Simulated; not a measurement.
# Transmission past a defect: Ta wire along [100], 4 atoms a period, O and O in place of neighbours Ta and Ta, part 2 of 4

Aim: how much does this defect scatter, and at which energies?

DFT PBE, plane waves, PAW; relaxation of a wire's period (the session's first sound run).

So far. Step 2 (The relaxed wire): The cell's length comes to 3.159 Å with spin left out.

## 3. The perfect wire

This step: DFT PBE, plane waves, PAW; channels and complex bands of a perfect wire.

At the relaxed period the Bloch states of the perfect wire are found at each energy: those that move forward count the open channels, and those that decay describe how a disturbance dies away inside the wire itself. An energy step of 0.035 eV is under the 0.039 eV that the program asks for its thermal average at 300 K.

File input.yaml:

```yaml
crystal:
  lattice:
    - [10.12, 0.0, 0.0]
    - [0.0, 10.12, 0.0]
    - [0.0, 0.0, 3.1589605743]
  atoms:
    - { symbol: Ta, position: [0.351691604, 0.5, 0.0] }
    - { symbol: Ta, position: [0.648308396, 0.5, 0.0] }
    - { symbol: Ta, position: [0.5, 0.351691604, 0.5] }
    - { symbol: Ta, position: [0.5, 0.648308396, 0.5] }
kpoints:
  mp_grid: { grid: [1, 1, 26] }
scf:
  occupations: { method: fermi_dirac, width: 0.05 }
hamiltonian:
  xc: pbe
output:
  transmission:
    e_range: [-1.26, 1.26]
    de: 0.035
    kmesh: [1, 1]
    reduced_basis: true
    leads: [[0, 0]]
basis:
  ecutwfc: "350 eV"
```

On the command line:

```sh
dft run input.yaml --threads 4 --pin off --max-ram 16384MiB --backend cpu --events-out ev --progress --plain --runs-dir out
```

Numbers of over 12 decimals in the logs are rounded to 6 here.

Log:

```text
Warning: basis.ecutwfc = 350 eV is below the records' recommended 420 eV, and the density's cutoff is lower with it unless basis.ecutrho_ratio is high enough to keep the records' density cutoff: compare with a run at a higher cutoff
[...]
Crystal: 4 atoms, lattice volume = 323.523 Å³
Basis set: ecut = 350 eV, 4821 PW (Γ)
Bands: 32, of which v1, the nominal top of the filled ones, is band 26 counted from 1 (25 counted from 0)
Symmetry: 16 space group operations
[...]
k-points: 14 of 26
[...]
SCF iter   1: F=—  HF=-39721.175972 eV  |F-HF|=—  |Δ(HF+E_count)|=         —  Δρ=4.53e-3  dr2=1.84e-1  ethr=1.77e-3  ⟨swp⟩=7.9  Hψ=2174  notcnv=0
[...]
SCF iter   8: F=-39721.176394 eV  HF=-39721.176394 eV  |F-HF|=9.90e-10  |Δ(HF+E_count)|=   1.66e-7  Δρ=1.32e-6  dr2=7.66e-9  ethr=1.92e-10  ⟨swp⟩=5.9  Hψ=1391  notcnv=0
SCF 1 converged in 8 iterations: F = -39721.176394 eV  dr2 = 7.66e-9
[...]
transmission: 4 of 24 steps passed
transmission: 8 of 24 steps passed
[...]
transmission: 24 of 24 steps passed
SCF converged after 8 iterations
Free energy (F): -39721.176394 eV
[...]
Internal energy: -39721.135145 eV  (E = F + TS)
E sigma→0 (E₀):  -39721.155770 eV
Entropy (-TS):   -0.041249 eV (-10.312 meV/atom)
Fermi energy:    1.738124 eV
[...]
--- Band table (eV; the first three rows and the last of 14) ---
  k-point 0: bands = [... 22 lower, 0.6944, 0.6944, 1.3691, 1.4742, 1.5171, 2.3842, 2.5865, 2.5865, ... 2 higher]
  k-point 1: bands = [... 22 lower, 0.6564, 0.6564, 1.4281, 1.4967, 1.5323, 2.4042, 2.6087, 2.6087, ... 2 higher]
  k-point 2: bands = [... 22 lower, 0.5535, 0.5535, 1.3038, 1.5771, 1.7645, 2.4623, 2.6261, 2.6261, ... 2 higher]
  k-point 13: bands = [... 22 lower, 0.3548, 0.3548, 1.1624, 1.1624, 2.4811, 2.4811, 3.4074, 3.4074, ... 2 higher]
--- Transmission ---
  basis      : 749 plane waves across, 4 finite elements along
  points     : 1, standing for a mesh of 1 x 1
  filling    : by the input's occupations and mesh, since the crystals that have channels conduct as metals do. If one of these is a semiconductor, that mesh has misplaced its level
  energies   : 73 from -1.260000 to 1.260000 eV about the Fermi level, 0.035000 eV apart; the leads are filled to 0.000000 eV, and channels, transmission and decay are at 0.000000 eV
  crystal 0  : Ta4, at the sites [0, 0], period 3.1590 Å: whole cells are its period
    offset         : up to 0.0000 Å between an atom of the period and one for which it stands
    filled         : 15.1 meV under the level at which it is neutral
    channels       : 3.000000e0 a spin
    conductance    : 2.3943e14 S/m² at 300 K; may be off by some 0.0 % by where its bands' edges are placed, 3.7 % from the distance to neutral
```

Elapsed: 67 s, on 4 threads of Arm Neoverse V1, shared host; peak memory 1.2 GiB; 3.9 min of CPU time.

Reading the cycles: dr2 is the Hartree energy of the density residual (eV), the measure of convergence; HF is the Harris–Foulkes estimate of the energy, which meets the free energy F at convergence.

Numbers from this step:

* energy at zero smearing: -39721.1558 eV
* channels at the energy nearest the Fermi level, one spin: 3
* conductance of the lead as this run defines it: 3.165 G₀
* band gap: 0 eV

Open channels of the lead, one spin against energy, zero at the Fermi level:

energy (eV), open channels of the lead, one spin and a bar from the least value:
```
   -1.190       7.00 ##############################
   -1.085       6.00 ######################
   -1.015       4.00 ########
   -0.910       4.00 ########
   -0.805       4.00 ########
   -0.700       4.00 ########
   -0.595       4.00 ########
   -0.490       4.00 ########
   -0.385       4.00 ########
   -0.315       3.00 
   -0.210       3.00 
   -0.105       3.00 
    0.000       3.00 
    0.105       5.00 ###############
    0.210       5.00 ###############
    0.315       5.00 ###############
    0.385       5.00 ###############
    0.490       5.00 ###############
    0.595       5.00 ###############
    0.700       6.00 ######################
    0.805       4.00 ########
    0.910       4.00 ########
    1.015       6.00 ######################
    1.085       6.00 ######################
    1.190       6.00 ######################
```

The slowest values at each energy, most degenerate partners merged, listed up to 1.5 1/Å. The Im kz of the slowest decaying states by energy, zero at the Fermi level:

```csv
energy (eV),decay 1 (Å⁻¹),decay 2 (Å⁻¹),decay 3 (Å⁻¹),decay 4 (Å⁻¹)
-1.26,0.167,0.525,0.592,0.671
-1.16,0.179,0.522,0.563,0.654
-1.05,0.0550,0.186,0.518,0.533
-0.94,0.0761,0.117,0.190,0.500
-0.84,0.0856,0.162,0.190,0.464
-0.77,0.0877,0.183,0.189,0.438
-0.67,0.0853,0.185,0.207,0.396
-0.56,0.0756,0.178,0.225,0.348
-0.46,0.0550,0.169,0.238,0.292
-0.35,0.0344,0.157,0.219,0.247
-0.24,0.0484,0.0860,0.0952,0.141
-0.14,0.115,0.119,0.119,0.255
-0.04,0.0879,0.136,0.157,0.254
0.00,0.0731,0.143,0.167,0.254
0.04,0.0533,0.148,0.175,0.253
0.14,0.0614,0.164,0.197,0.247
0.24,0.0958,0.177,0.214,0.239
0.35,0.109,0.188,0.227,0.228
0.46,0.112,0.198,0.210,0.229
0.56,0.106,0.156,0.188,0.206
0.67,0.0905,0.158,0.214,0.251
0.77,0.0432,0.0613,0.111,0.220
0.84,0.00492,0.0396,0.0798,0.224
0.94,0.112,0.135,0.230,0.234
1.05,0.134,0.176,0.179,0.234
1.16,0.148,0.152,0.193,0.238
1.26,0.165,0.184,0.194,0.242
```

By hand: the program gives 2.3943 × 10^14 S/m² over the cell's cross-section of 102.41 Å² = 1.024 × 10^-18 m², so one cell conducts 2.452 × 10^-4 S. Divided by G0 = 2e²/h = 7.748 × 10^-5 S this is 3.16 G0, a resistance of 4.08 kΩ.

At the computed energy nearest the Fermi level there are 3 channels a spin, and the thermal average gives 3.16 G₀.

[end of part 2 of 4]

[Logs are printed without paths, hosts, clocks, repeated set-up lines and the standing remarks that a program may print on its own settings, such as how far it seeks lower states.]

[Hosts, paths, dates, database ids (printed as entryN), source tags and the programs' standing remarks are cut or masked in the printed files.]
